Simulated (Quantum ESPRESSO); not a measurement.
# TePt (F-43m) in Quantum ESPRESSO: further runs

Runs on TePt. Level: PBE+D2. Tasks: single point, equation of state.

All numbers are computed with Quantum ESPRESSO 7.5; they aren't measurements. Logs are shortened: lines on timing, memory, paths and dates and some standing lists are left out, and cuts for length are marked.

### Step 1. The structure

Symmetry: F-43m, No. 216, cubic system. Conventional cell: a = 5.746 Å, b = 5.746 Å, c = 5.746 Å, α = 90.00°, β = 90.00°, γ = 90.00°. Te (site symmetry -43m) has 4 Pt at 2.49 Å as nearest neighbours. Around Pt (site symmetry -43m) lie 4 Te at 2.49 Å.

The cell was built by a generator and needn't be a form met in nature.

### Step 2. Single point, PBE+D2, 22.29 Å³/atom

Contents of pw.in:

```
&CONTROL
  calculation = 'scf'
  prefix = 'pwscf'
  outdir = './tmp'
  pseudo_dir = './pseudo'
  tprnfor = .true.
  tstress = .true.
  disk_io = 'nowf'
/
&SYSTEM
  ibrav = 0
  nat = 2
  ntyp = 2
  ecutwfc = 45
  ecutrho = 360
  nbnd = 18
  input_dft = 'pbe'
  occupations = 'smearing'
  smearing = 'fd'
  degauss = 0.00734986
  vdw_corr = 'grimme-d2'
/
&ELECTRONS
  conv_thr = 4d-10
  electron_maxstep = 120
  mixing_beta = 0.5
/
ATOMIC_SPECIES
Te   127.6000 te_pbesol_v1.uspp.F.UPF
Pt   195.0840 pt_pbesol_v1.4.uspp.F.UPF
CELL_PARAMETERS angstrom
   0.0000000000    2.8143784755    2.8143784755
   2.8143784755    0.0000000000    2.8143784755
   2.8143784755    2.8143784755    0.0000000000
ATOMIC_POSITIONS crystal
Te     0.7500000000    0.7500000000    0.7500000000
Pt     0.0000000000    0.0000000000    0.0000000000
K_POINTS automatic
8 8 8 0 0 0
```

Potentials or basis: GBRV 1.5 PBEsol.

The run is started by

```sh
> OMP_NUM_THREADS=1 pw.x -in pw.in > pw.out
```

pw.out:

```text
This program is part of the open-source Quantum ESPRESSO suite
     for quantum simulation of materials; please cite
         "P. Giannozzi et al., J. Phys.:Condens. Matter 21 395502 (2009);
         "P. Giannozzi et al., J. Phys.:Condens. Matter 29 465901 (2017);
         "P. Giannozzi et al., J. Chem. Phys. 152 154105 (2020);
     in publications or presentations arising from this work. More details at

     IMPORTANT: XC functional enforced from input :
     Exchange-correlation= PBE
                           (   1   4   3   4   0   0   0)
     Any further DFT definition will be discarded
     Please, verify this is what you really want

     Message from routine setup:
     using ibrav=0 with symmetry is DISCOURAGED, use correct ibrav instead

     G-vector sticks info
     --------------------
     sticks:   dense  smooth     PW     G-vecs:    dense   smooth      PW
     Sum        1393     703    211                34621    12195    2085

     Using Slab Decomposition

     bravais-lattice index     =            0
     lattice parameter (alat)  =       7.5214  a.u.
     unit-cell volume          =     300.8667 (a.u.)^3
     number of atoms/cell      =            2
     number of atomic types    =            2
     number of electrons       =        22.00
     number of Kohn-Sham states=           18
     kinetic-energy cutoff     =      45.0000  Ry
     charge density cutoff     =     360.0000  Ry
     scf convergence threshold =      4.0E-10
     mixing beta               =       0.5000
     number of iterations used =            8  plain     mixing
     Exchange-correlation= PBE
                           (   1   4   3   4   0   0   0)

     celldm(1)=   7.521360  celldm(2)=   0.000000  celldm(3)=   0.000000
     celldm(4)=   0.000000  celldm(5)=   0.000000  celldm(6)=   0.000000

     crystal axes: (cart. coord. in units of alat)
               a(1) = (   0.000000   0.707107   0.707107 )
               a(2) = (   0.707107   0.000000   0.707107 )
               a(3) = (   0.707107   0.707107   0.000000 )

     reciprocal axes: (cart. coord. in units 2 pi/alat)
               b(1) = ( -0.707107  0.707107  0.707107 )
               b(2) = (  0.707107 -0.707107  0.707107 )
               b(3) = (  0.707107  0.707107 -0.707107 )

     PseudoPot. # 1 for Te read from file:
     te_pbesol_v1.uspp.F.UPF
     Pseudo is Ultrasoft + core correction, Zval =  6.0
     Generated by new atomic code, or converted to UPF format
     Using radial grid of  891 points,  5 beta functions with:
                l(1) =   0
                l(2) =   0
                l(3) =   1
                l(4) =   1
                l(5) =   2
     Q(r) pseudized with  6 coefficients,  rinner =    1.800   1.800   1.800
                                                       1.800   1.800

     PseudoPot. # 2 for Pt read from file:
     pt_pbesol_v1.4.uspp.F.UPF
     Pseudo is Ultrasoft + core correction, Zval = 16.0
     Generated by new atomic code, or converted to UPF format
     Using radial grid of  985 points,  6 beta functions with:
                l(1) =   0
                l(2) =   0
                l(3) =   1
                l(4) =   1
                l(5) =   2
                l(6) =   2
     Q(r) pseudized with  8 coefficients,  rinner =    1.300   1.300   1.300
                                                       1.300   1.300

     atomic species   valence    mass     pseudopotential
     Te                6.00   127.60000     Te( 1.00)
     Pt               16.00   195.08400     Pt( 1.00)

     24 Sym. Ops. (no inversion) found

   Cartesian axes

     site n.     atom                  positions (alat units)
         1        Te     tau(   1) = (   1.0606602   1.0606602   1.0606602  )
         2        Pt     tau(   2) = (   0.0000000   0.0000000   0.0000000  )

     -------------------------------------------------
     Parameters for Dispersion (Grimme-D2) Correction:
     -------------------------------------------------
       atom      VdW radius       C_6

        Te         3.575       1101.101
        Pt         3.349       2818.308

     number of k points=    29  Fermi-Dirac smearing, width (Ry)=  0.0073
                       cart. coord. in units 2pi/alat
        k(    1) = (   0.0000000   0.0000000   0.0000000), wk =   0.0039062
        k(    2) = (   0.0883883   0.0883883  -0.0883883), wk =   0.0312500
        k(    3) = (   0.1767767   0.1767767  -0.1767767), wk =   0.0312500
        k(    4) = (   0.2651650   0.2651650  -0.2651650), wk =   0.0312500
        k(    5) = (  -0.3535534  -0.3535534   0.3535534), wk =   0.0156250
        k(    6) = (   0.1767767   0.0000000   0.0000000), wk =   0.0234375
[... 21 lines left out ...]
        k(   28) = (  -0.7071068   0.1767767  -0.0000000), wk =   0.0468750
        k(   29) = (  -0.7071068   0.3535534   0.0000000), wk =   0.0234375

     Dense  grid:    34621 G-vectors     FFT dimensions: (  45,  45,  45)

     Smooth grid:    12195 G-vectors     FFT dimensions: (  36,  36,  36)

     Initial potential from superposition of free atoms

     starting charge      21.4998, renormalised to      22.0000

     negative rho (up, down):  1.854E-01 0.000E+00
     Starting wfcs are   16 randomized atomic wfcs +    2 random wfcs

     Self-consistent Calculation

     iteration #  1     ecut=    45.00 Ry     beta= 0.50
     Davidson diagonalization with overlap
     ethr =  1.00E-02,  avg # of iterations =  5.4

     negative rho (up, down):  1.725E-01 0.000E+00

     total energy              =    -237.09062392 Ry
     estimated scf accuracy    <       1.20280714 Ry

     iteration #  2     ecut=    45.00 Ry     beta= 0.50
     Davidson diagonalization with overlap
     ethr =  5.47E-03,  avg # of iterations =  2.0
[... 69 lines left out ...]
     iteration # 10     ecut=    45.00 Ry     beta= 0.50
     Davidson diagonalization with overlap
     ethr =  8.49E-12,  avg # of iterations =  2.0

     negative rho (up, down):  1.733E-01 0.000E+00

     End of self-consistent calculation

          k = 0.0000 0.0000 0.0000 (  1471 PWs)   bands (ev):

   -40.4617 -40.4617 -40.4617  -1.5270   6.6049   6.6049   6.6049   9.0331
     9.0331  15.4191  16.2958  16.2958  16.2958  18.6378  18.6378  18.6378
    22.4972  24.9880

          k = 0.0884 0.0884-0.0884 (  1516 PWs)   bands (ev):

   -40.4632 -40.4620 -40.4620  -1.3697   6.4740   6.6737   6.6737   9.0098
     9.0098  14.3400  15.8494  15.8494  16.2433  18.8619  19.0851  19.0851
    23.3759  24.2576
[... 13 lines left out ...]
          k =-0.3536-0.3536 0.3536 (  1538 PWs)   bands (ev):

   -40.4718 -40.4635 -40.4635  -0.2635   6.0111   6.9761   6.9761   9.2313
     9.2313   9.5397  13.7613  13.7613  16.1803  20.2227  20.2227  21.5662
    24.4079  25.8045

          k = 0.1768 0.0000 0.0000 (  1515 PWs)   bands (ev):

   -40.4632 -40.4623 -40.4623  -1.3166   6.3855   6.7263   6.7263   8.8993
     9.0950  14.6958  15.1008  15.1008  17.1290  17.6170  19.7593  19.7593
    22.7309  24.5041

          k = 0.2652 0.0884-0.0884 (  1527 PWs)   bands (ev):

   -40.4659 -40.4630 -40.4629  -0.9858   6.1610   6.8575   6.8856   8.8172
     9.1485  12.8187  14.2216  14.5752  17.4074  18.0981  20.0405  20.5385
    22.9426  24.7910
[... 19 lines left out ...]
          k =-0.0884-0.2652 0.2652 (  1531 PWs)   bands (ev):

   -40.4682 -40.4639 -40.4628  -0.6826   6.1267   6.8725   6.9307   8.8914
     9.1844  11.3990  13.1535  14.9036  17.2303  19.3768  19.9716  20.4575
    23.3829  24.3680

          k = 0.0000-0.1768 0.1768 (  1512 PWs)   bands (ev):

   -40.4650 -40.4629 -40.4622  -1.1253   6.3015   6.7655   6.7861   8.9013
     9.0853  13.4321  13.9588  15.7923  16.9994  18.8901  19.2416  19.7595
    23.3079  24.4145

          k = 0.3536 0.0000 0.0000 (  1523 PWs)   bands (ev):

   -40.4668 -40.4638 -40.4638  -0.7569   5.9069   7.0847   7.0847   8.6421
     9.2493  12.9862  13.2902  13.2902  16.7653  18.1152  21.6596  21.6596
    22.1959  25.3592

          k = 0.4419 0.0884-0.0884 (  1537 PWs)   bands (ev):

   -40.4691 -40.4646 -40.4644  -0.3704   5.7488   7.2295   7.2966   8.6981
     9.3251  11.1393  12.5883  12.7656  17.2879  18.3758  21.3383  22.2267
    24.1235  25.5721
[... 7 lines left out ...]
          k =-0.0884-0.4419 0.4419 (  1532 PWs)   bands (ev):

   -40.4707 -40.4664 -40.4643  -0.0092   6.2331   6.7799   7.3167   8.7982
     9.0663  10.1611  11.4514  13.0701  17.6558  19.5824  21.3462  22.6359
    23.9490  24.9805

          k = 0.0000-0.3536 0.3536 (  1538 PWs)   bands (ev):

   -40.4696 -40.4658 -40.4635  -0.2907   6.2093   6.7524   7.1365   8.8870
     9.1662  10.7548  11.6516  14.0617  17.9488  19.0523  20.7191  21.4265
    23.6792  25.2505

          k = 0.5303-0.0000 0.0000 (  1536 PWs)   bands (ev):

   -40.4704 -40.4652 -40.4652  -0.0982   5.4764   7.6078   7.6078   8.6242
     9.4111  10.8788  11.7647  11.7647  16.9431  17.9668  23.7567  23.9777
    23.9777  24.7724

          k =-0.0884-0.6187 0.6187 (  1540 PWs)   bands (ev):

   -40.4713 -40.4660 -40.4654   0.1348   5.4856   7.6788   7.7503   8.9001
     9.3875   9.7489  11.3380  11.5358  17.4103  18.1584  23.2894  23.4594
    25.8401  26.1866

          k = 0.0000-0.5303 0.5303 (  1528 PWs)   bands (ev):

   -40.4709 -40.4670 -40.4651   0.1693   5.8383   7.3407   7.6145   8.5842
     9.1953  10.0142  10.9695  12.1102  17.5624  19.4182  22.4239  22.6032
    24.4816  25.9162

          k =-0.7071 0.0000 0.0000 (  1524 PWs)   bands (ev):

   -40.4718 -40.4658 -40.4658   0.2161   5.3057   7.9325   7.9325   9.0980
     9.4805   9.5199  11.0880  11.0880  17.3721  17.5246  24.5301  24.9899
    26.1487  26.1488

          k = 0.3536 0.1768 0.0000 (  1539 PWs)   bands (ev):

   -40.4680 -40.4644 -40.4633  -0.6239   5.9978   6.9552   7.0775   8.7716
     9.2425  11.7431  12.6277  14.1832  18.1534  18.2355  19.6926  21.7778
    23.1193  26.0512

          k =-0.2652-0.4419 0.6187 (  1529 PWs)   bands (ev):

   -40.4701 -40.4654 -40.4640  -0.2194   6.0437   6.8653   7.2738   8.9211
     9.2059  10.3179  12.0045  13.4121  18.0422  19.2578  19.9134  22.4680
    24.0614  25.3406
[... 13 lines left out ...]
          k =-0.0884-0.4419 0.6187 (  1541 PWs)   bands (ev):

   -40.4708 -40.4667 -40.4652   0.1361   5.9965   6.9176   7.7480   8.7771
     9.2138   9.8958  10.9931  12.2152  18.2983  19.4793  20.7983  22.4733
    25.3257  26.5255

          k = 0.0000-0.3536 0.5303 (  1540 PWs)   bands (ev):

   -40.4705 -40.4669 -40.4647   0.0606   6.3271   6.5600   7.5991   8.7765
     9.0488  10.4492  10.7814  12.6924  18.5972  19.5173  20.2815  22.6403
    24.6109  25.3823

          k =-0.7071 0.1768-0.0000 (  1542 PWs)   bands (ev):

   -40.4713 -40.4663 -40.4658   0.2138   5.5968   7.4566   7.9043   9.1010
     9.2532   9.4975  10.8604  11.6731  18.0861  18.1864  22.6687  22.9817
    26.7197  26.9881

          k =-0.7071 0.3536 0.0000 (  1540 PWs)   bands (ev):

   -40.4707 -40.4669 -40.4658   0.2116   6.3651   6.4602   7.8785   8.9401
     9.4527   9.5023  10.5930  12.0384  19.5054  19.6791  20.6612  20.7197
    27.1306  27.7240

     the Fermi energy is    12.8429 ev

!    total energy              =    -237.58785413 Ry
     estimated scf accuracy    <          7.2E-12 Ry
     smearing contrib. (-TS)   =      -0.00336267 Ry
     internal energy E=F+TS    =    -237.58449145 Ry

     The total energy is F=E-TS. E is the sum of the following terms:
     one-electron contribution =     -75.83051714 Ry
     hartree contribution      =      50.62838101 Ry
     xc contribution           =     -71.88980878 Ry
     ewald contribution        =    -140.33827472 Ry
     Dispersion Correction     =      -0.15427182 Ry

     convergence has been achieved in  10 iterations

     negative rho (up, down):  1.733E-01 0.000E+00

     Forces acting on atoms (cartesian axes, Ry/au):

     atom    1 type  1   force =     0.00000000    0.00000000   -0.00000000
     atom    2 type  2   force =    -0.00000000   -0.00000000    0.00000000

     Total force =     0.000000     Total SCF correction =     0.000000

     Computing stress (Cartesian axis) and pressure

     negative rho (up, down):  1.733E-01 0.000E+00
          total   stress  (Ry/bohr**3)                   (kbar)     P=      229.49
   0.00156007   0.00000000  -0.00000000          229.49        0.00       -0.00
  -0.00000000   0.00156007  -0.00000000           -0.00      229.49       -0.00
  -0.00000000  -0.00000000   0.00156007           -0.00       -0.00      229.49

=------------------------------------------------------------------------------=
   JOB DONE.
=------------------------------------------------------------------------------=
```

It took 16 s on 1 thread of Intel Xeon Platinum 8375C at 2.90GHz (Ice Lake), shared host; peak memory 0.16 GiB.

What came out:

- Free energy: -3232.5474 eV
- Pressure: 22.9 GPa
- Band gap on the k mesh: none (metal or under the smearing width)

Caveat: the potentials were made for another functional, which shifts forces and pressure; pairwise dispersion overbinds metals, which lowers pressure and volume.

### Step 3. Single point, PBE+D2, 22.77 Å³/atom

pw.in: that of step 2 with these lines changed.

```diff
@@ -31,5 +31,5 @@
 CELL_PARAMETERS angstrom
-   0.0000000000    2.8143784755    2.8143784755
-   2.8143784755    0.0000000000    2.8143784755
-   2.8143784755    2.8143784755    0.0000000000
+   0.0000000000    2.8341986952    2.8341986952
+   2.8341986952    0.0000000000    2.8341986952
+   2.8341986952    2.8341986952    0.0000000000
 ATOMIC_POSITIONS crystal
```

Potentials or basis: GBRV 1.5 PBEsol.

The run is started by

```sh
> OMP_NUM_THREADS=1 pw.x -in pw.in > pw.out
```

Run time: 17 s. Hardware: 1 thread of Intel Xeon Platinum 8375C at 2.90GHz (Ice Lake), shared host; peak memory 0.17 GiB.

The run converged. Its results:

| Property | Result |
| --- | --- |
| Free energy | -3232.6703 eV |
| Pressure | 18.3 GPa |
| Band gap on the k mesh | none (metal or under the smearing width) |

Caveat: the potentials were made for another functional, which shifts forces and pressure; pairwise dispersion overbinds metals, which lowers pressure and volume.

### Step 4. Single point, PBE+D2, 23.24 Å³/atom

pw.in: that of step 3 with these lines changed.

```diff
@@ -31,5 +31,5 @@
 CELL_PARAMETERS angstrom
-   0.0000000000    2.8341986952    2.8341986952
-   2.8341986952    0.0000000000    2.8341986952
-   2.8341986952    2.8341986952    0.0000000000
+   0.0000000000    2.8537455108    2.8537455108
+   2.8537455108    0.0000000000    2.8537455108
+   2.8537455108    2.8537455108    0.0000000000
 ATOMIC_POSITIONS crystal
```

The run is started by

```sh
> OMP_NUM_THREADS=1 pw.x -in pw.in > pw.out
```

It took 17 s on 1 thread of Intel Xeon Platinum 8375C at 2.90GHz (Ice Lake), shared host; peak memory 0.18 GiB.

Results (log left out):

| Property | Result |
| --- | --- |
| Free energy | -3232.7673 eV |
| Pressure | 14.2 GPa |
| Band gap on the k mesh | none (metal or under the smearing width) |

Caveat: the potentials were made for another functional, which shifts forces and pressure; pairwise dispersion overbinds metals, which lowers pressure and volume.

### Step 5. Single point, PBE+D2, 23.71 Å³/atom

pw.in: that of step 4 with these lines changed.

```diff
@@ -31,5 +31,5 @@
 CELL_PARAMETERS angstrom
-   0.0000000000    2.8537455108    2.8537455108
-   2.8537455108    0.0000000000    2.8537455108
-   2.8537455108    2.8537455108    0.0000000000
+   0.0000000000    2.8730281600    2.8730281600
+   2.8730281600    0.0000000000    2.8730281600
+   2.8730281600    2.8730281600    0.0000000000
 ATOMIC_POSITIONS crystal
```

The run is started by

```sh
> OMP_NUM_THREADS=1 pw.x -in pw.in > pw.out
```

It took 18 s on 1 thread of Intel Xeon Platinum 8375C at 2.90GHz (Ice Lake), shared host; peak memory 0.18 GiB.

Results (log left out):

```yaml
Free_energy: -3232.8414 eV
Pressure: 10.5 GPa
Band_gap_on_the_k_mesh: none (metal or under the smearing width)
```

Caveat: the potentials were made for another functional, which shifts forces and pressure; pairwise dispersion overbinds metals, which lowers pressure and volume.

### Step 6. Single point, PBE+D2, 24.19 Å³/atom

pw.in: that of step 5 with these lines changed.

```diff
@@ -31,5 +31,5 @@
 CELL_PARAMETERS angstrom
-   0.0000000000    2.8730281600    2.8730281600
-   2.8730281600    0.0000000000    2.8730281600
-   2.8730281600    2.8730281600    0.0000000000
+   0.0000000000    2.8920553911    2.8920553911
+   2.8920553911    0.0000000000    2.8920553911
+   2.8920553911    2.8920553911    0.0000000000
 ATOMIC_POSITIONS crystal
```

Potentials or basis: GBRV 1.5 PBEsol.

The run is started by

```sh
> OMP_NUM_THREADS=1 pw.x -in pw.in > pw.out
```

It took 21 s on 1 thread of Intel Xeon Platinum 8375C at 2.90GHz (Ice Lake), shared host; peak memory 0.18 GiB.

It converged, with:

```yaml
Free_energy: -3232.8953 eV
Pressure: 7.4 GPa
Band_gap_on_the_k_mesh: none (metal or under the smearing width)
```

Caveat: the potentials were made for another functional, which shifts forces and pressure; pairwise dispersion overbinds metals, which lowers pressure and volume.

### Step 7. Single point, PBE+D2, 24.66 Å³/atom

pw.in: that of step 6 with these lines changed.

```diff
@@ -31,5 +31,5 @@
 CELL_PARAMETERS angstrom
-   0.0000000000    2.8920553911    2.8920553911
-   2.8920553911    0.0000000000    2.8920553911
-   2.8920553911    2.8920553911    0.0000000000
+   0.0000000000    2.9108354977    2.9108354977
+   2.9108354977    0.0000000000    2.9108354977
+   2.9108354977    2.9108354977    0.0000000000
 ATOMIC_POSITIONS crystal
```

The run is started by

```sh
> OMP_NUM_THREADS=1 pw.x -in pw.in > pw.out
```

It took 19 s on 1 thread of Intel Xeon Platinum 8375C at 2.90GHz (Ice Lake), shared host; peak memory 0.18 GiB.

Results (log left out):

| Property | Result |
| --- | --- |
| Free energy | -3232.9313 eV |
| Pressure | 4.5 GPa |
| Band gap on the k mesh | none (metal or under the smearing width) |

Caveat: the potentials were made for another functional, which shifts forces and pressure; pairwise dispersion overbinds metals, which lowers pressure and volume.

### Step 8. Single point, PBE+D2, 25.14 Å³/atom

pw.in: that of step 7 with these lines changed.

```diff
@@ -31,5 +31,5 @@
 CELL_PARAMETERS angstrom
-   0.0000000000    2.9108354977    2.9108354977
-   2.9108354977    0.0000000000    2.9108354977
-   2.9108354977    2.9108354977    0.0000000000
+   0.0000000000    2.9293763511    2.9293763511
+   2.9293763511    0.0000000000    2.9293763511
+   2.9293763511    2.9293763511    0.0000000000
 ATOMIC_POSITIONS crystal
```

The run is started by

```sh
> OMP_NUM_THREADS=1 pw.x -in pw.in > pw.out
```

Run time: 19 s. Hardware: 1 thread of Intel Xeon Platinum 8375C at 2.90GHz (Ice Lake), shared host; peak memory 0.19 GiB.

It converged, with:

| Quantity | Value |
| --- | --- |
| Free energy | -3232.9516 eV |
| Pressure | 2.0 GPa |
| Band gap on the k mesh | none (metal or under the smearing width) |

Caveat: the potentials were made for another functional, which shifts forces and pressure; pairwise dispersion overbinds metals, which lowers pressure and volume.

### Step 9. Equation of state, PBE+D2

Potentials or basis: GBRV 1.5 PBEsol.

No new run: the results of the series are fitted here.

What came out:

```
Equilibrium volume : 25.61 Å³/atom (rough: see the caveat)
Bulk modulus       : 111 GPa (rough)
```

Energy against volume, from the lowest point:
```tsv
volume (Å³/atom)	energy (meV/atom)
22.292	202.10
22.766	140.65
23.241	92.16
23.715	55.10
24.189	28.19
24.663	10.16
25.138	0.00
```

Caveat: the potentials were made for another functional, which shifts forces and pressure; the minimum lies near or beyond the end of the volumes run.

### Step 10. The reference run

An earlier run on the cell as given: functional PBE; potentials or basis SSSP 1.3 efficiency PBE; cutoff 748 eV; density cutoff 5987 eV; k mesh 8 × 8 × 8; occupations fermi-dirac, width 0.05 eV; no spin polarisation.

* Pressure: 21.3 GPa
* Band gap on the k mesh: none (metal or under the smearing width)
